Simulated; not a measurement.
What strain does to Li2O (antifluorite)

Antifluorite Li2O, relaxed with r2SCAN in a plane-wave code. It is cubic, Fm-3m (No. 225); conventional cell a = 4.573 Å, 7.97 Å³ an atom. O has 8 Li at 1.98 Å; Li has 4 O at 1.98 Å.

The axes x, y and z are those of this cell:
```yaml
crystal:
  lattice:
    - [0.00000, 2.28637, 2.28637]
    - [2.28637, 0.00000, 2.28637]
    - [2.28637, 2.28637, 0.00000]
  atoms:
    - { symbol: O, position: [0.00000, 0.00000, 0.00000] }
    - { symbol: Li, position: [0.25000, 0.25000, 0.25000] }
    - { symbol: Li, position: [0.75000, 0.75000, 0.75000] }
```

Unstrained: With PBE the valence top lies at Γ and the conduction bottom at X, 5.050 eV higher; the smallest vertical gap, at Γ, is 5.493 eV. With r2SCAN the valence top lies at Γ and the conduction bottom at X, 5.767 eV higher; the smallest vertical gap, at Γ, is 6.204 eV. HSE06 gives an indirect gap of 6.654 eV, from Γ to X; the least direct gap is 7.161 eV at Γ. Meshes: PBE 10×10×10, r2SCAN 10×10×10, HSE06 6×6×6. Strains are changes of length per length. After each strain the atoms were relaxed again with r2SCAN within the symmetry that the strain leaves, so tilts or polar shifts that break it weren't tested; points keep the names that they have in the unstrained zone. No spin polarisation and no zero-point or thermal motion.

Changes of the least gap in eV (an overlap counts as a negative gap):
```csv
strain,volume change (%),space group,PBE,r2SCAN,HSE06,"energy rise, r2SCAN (meV/atom)"
uniaxial +3.95 % along x,+3.9,I4/mmm,-0.156,-0.165,-0.175,8.2
"epitaxial +4.15 % in the plane normal to [111], free normal strain -1.94 %",+6.4,R-3m,-0.209,-0.223,-0.214,14.8
isotropic +0.48 % on every length,+1.4,Fm-3m,-0.028,-0.031,-0.035,0.4
```

Uniaxial +3.95 % along x, other directions held. HSE06: the gap goes from 6.654 to 6.479 eV (-0.175 eV); with r2SCAN the top three valence levels at Γ, degenerate before, become 2+1 from the top over 126 meV. Stress change with r2SCAN, compression positive: xx -8.21, yy -0.60, zz -0.60 GPa.

Epitaxial +4.15 % in the plane normal to [111], free normal strain -1.94 %. HSE06: the gap goes from 6.654 to 6.440 eV (-0.214 eV); with r2SCAN the top three valence levels at Γ, degenerate before, become 1+2 from the top over 123 meV. Stress change with r2SCAN, compression positive: xx -4.45, yy -4.45, zz -4.45, xy +2.20, xz +2.20, yz +2.20 GPa.

Isotropic +0.48 % on every length. HSE06: the gap goes from 6.654 to 6.619 eV (-0.035 eV). Stress change with r2SCAN, compression positive: xx -1.22, yy -1.22, zz -1.22 GPa. For HSE06, dE_g/d ln V = -2.4 eV over this step.

The meshes of the hybrids are coarse, so their gaps aren't converged to the digits shown.

The splittings at Γ are without spin-orbit coupling, which regroups them where it is of like size or larger.

Wall time of the runs with 3 atoms in the input: PBE single point (4 runs), 0.46 to 1.1 s each; r2SCAN single point (4 runs), 0.9 to 2.1 s each; HSE06 single point (4 runs), 9.8 to 34 s each. They ran on 2 to 4 threads (processor not recorded). This isn't a like-for-like benchmark. The program was a development build.
